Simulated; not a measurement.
Recipe of this trial structure of BaBe4: random cell by space group and Wyckoff sites (R-3c, No. 167). Lengths were set from tabulated atomic sizes, so they are only a guess.

```cif
data_structure
_symmetry_space_group_name_H-M 'R-3c:H'
_symmetry_Int_Tables_number 167
_cell_length_a 7.0454
_cell_length_b 7.0454
_cell_length_c 10.4103
_cell_angle_alpha 90.000
_cell_angle_beta 90.000
_cell_angle_gamma 120.000
_cell_volume 447.51
loop_
_atom_site_label
_atom_site_type_symbol
_atom_site_symmetry_multiplicity
_atom_site_Wyckoff_symbol
_atom_site_fract_x
_atom_site_fract_y
_atom_site_fract_z
_atom_site_occupancy
Ba1 Ba 6 a 0.33333 0.66667 0.91667 1
Be1 Be 6 b 0.00000 0.00000 0.00000 1
Be2 Be 18 e 0.35030 0.00000 0.25000 1
```

Method: DFT PBE, scalar-relativistic, plane waves, PAW. Cutoff 420 eV, Gaussian smearing, Γ-centred meshes. Cell and atoms relax first on a coarse mesh and then on a finer one. In between, the cell is made exact in the group found at 0.06 Å. In metals the finer mesh still leaves noise of several meV/atom or more. The steps can't lower the symmetry of their start. No spin polarisation.

A guess keeps its type if space group and coordination stay and the shape of the cell changes little (axis ratios within about 15 %, angles within 6°); the volume may change.

Task: Does it keep its structure type, or change into something else?

Result: It doesn't keep its type. The symmetry goes from R-3c (No. 167) to Pm-3m (No. 221), and the primitive cell from 10 to 5 atoms. The volume per atom grows by 9.0 %, from 14.9 to 16.3 Å³. The shortest distance goes from 2.45 Å (Be–Be) to 2.17 Å (Be–Be). Counting neighbours within 15 % of an atom's shortest distance, the start has Ba 5, Be 3/8 and the end Ba 12, Be 2/6. In detail, at the end around Ba lie 12 Be at 3.06 Å, 8 Be at 3.75 Å and 6 Ba at 4.33 Å; Be on a site of symmetry m-3m is surrounded by 6 Be at 2.17 Å; Be on a site of symmetry 4/mmm has 2 Be at 2.17 Å, 4 Ba at 3.06 Å and 8 Be at 3.06 Å.

```yaml
crystal:
  lattice:
    - [4.33143, 0.00000, 0.00000]
    - [0.00000, 4.33143, 0.00000]
    - [0.00000, 0.00000, 4.33143]
  atoms:
    - { symbol: Ba, position: [0.50000, 0.50000, 0.50000] }
    - { symbol: Be, position: [0.00000, 0.00000, 0.00000] }
    - { symbol: Be, position: [0.00000, 0.50000, 0.00000] }
    - { symbol: Be, position: [0.00000, 0.00000, 0.50000] }
    - { symbol: Be, position: [0.50000, 0.00000, 0.00000] }
```

The last run used a 10×10×10 mesh for its 5-atom cell and Gaussian smearing of 0.10 eV. A structure relaxed within its symmetry needn't be a true minimum. Another cell of BaBe4 relaxed alike, in Fmmm, lies 0.47 eV/atom lower, so this cell isn't the stable form at this level.

In counts of neighbours, a slash parts the counts of unlike sites.

Wall time of the runs, where recorded: PBE single point (10 atoms), 5.2 s; PBE cell relaxation (3 runs, 5 to 10 atoms), 20 s to 2.2 min each. They ran on one thread of Intel Xeon Platinum 8175M (Skylake/Cascade Lake). Launch command: `dft run input.yaml --threads 1 --pin off --max-ram 2560MiB --backend cpu --events-out ev --progress --plain --runs-dir out`. The times give a sense of scale, and aren't a controlled comparison. The hosts were shared, so the times are rough. The program was a development build.
